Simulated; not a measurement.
Computed with an electronic-structure code, DFT PBE, scalar-relativistic, plane waves, PAW. Settings: cutoff 420 eV, Γ-centred meshes spaced at most about 0.3 Å⁻¹, and about 0.25 Å⁻¹ or finer for metals (2π included), Gaussian smearing. No spin polarisation.

Energies over the elements count from the elements' standard structures at the same level (F₂ as a molecule), with no fitted energy shifts.

All energies are static (0 K, no zero-point motion). Only the structures computed here compete, so a lower one can exist. No dispersion correction is applied, so the spacing and binding between layers, chains or molecules are poorly described.

A search for Si₄F gave 8 distinct relaxed structures. Coordination counts Si atoms around F (those within 1.25 times the shortest such distance or 1.15 times the sum of covalent radii; the shortest distance is added where it is long for a bond). Cells relaxed within their symmetry can be saddle points.

Question: Which structure of Si₄F came out lowest?

Answer: The one with space group Pm (No. 6), reached from: a relaxed cell, shaken at random and relaxed again. It has a = 6.948 Å, b = 4.360 Å, c = 8.047 Å, β = 99.6°, 24.0 Å³/atom, no gap on the mesh. Around Si on its first site lie 6 Si at 2.41–2.64 Å; Si on its second site is surrounded by 4 Si at 2.33–2.42 Å; Si on its third site is surrounded by 4 Si at 2.29–2.50 Å; F on its first site is surrounded by 1 Si at 1.63 Å; 6 more sites not described. Its energy over the elements is −0.29 eV/atom. Whether it is stable depends on the other phases of the system, which aren't compared here. An observed structure of this formula, if there is one, may be missing.

```cif
data_structure
_symmetry_space_group_name_H-M 'P 1'
_symmetry_Int_Tables_number 1
_cell_length_a 6.9485
_cell_length_b 4.3601
_cell_length_c 8.0465
_cell_angle_alpha 90.000
_cell_angle_beta 99.593
_cell_angle_gamma 90.000
_cell_volume 240.37
loop_
_atom_site_label
_atom_site_type_symbol
_atom_site_fract_x
_atom_site_fract_y
_atom_site_fract_z
_atom_site_occupancy
Si1 Si 0.18868 0.00000 0.41520 1
Si2 Si 0.92238 0.50000 0.99462 1
Si3 Si 0.94501 0.00000 0.61110 1
Si4 Si 0.00130 0.50000 0.29339 1
Si5 Si 0.02719 0.50000 0.73442 1
Si6 Si 0.83920 0.00000 0.32586 1
Si7 Si 0.25755 0.50000 0.55387 1
Si8 Si 0.77879 0.00000 0.02089 1
F1 F 0.49485 0.50000 0.60094 1
F2 F 0.54506 0.00000 0.94972 1
```

Question: How much higher is the I4/mmm structure with 19.1 Å³/atom and coordination F 8 from 2.6 Å (reached from: random cell)?

Answer: 0.58 eV/atom. It has no gap on its mesh. It holds Si–Si nets (shortest 2.45 Å).

Question: How much higher is the Pm-3m structure with 16.8 Å³/atom and coordination F 6 from 2.2 Å (reached from: Mn4N type (Pm-3m))?

Answer: 0.90 eV/atom. It has no gap on its mesh.

Some candidate types were left out of the draw beforehand, so a known form may be missing.
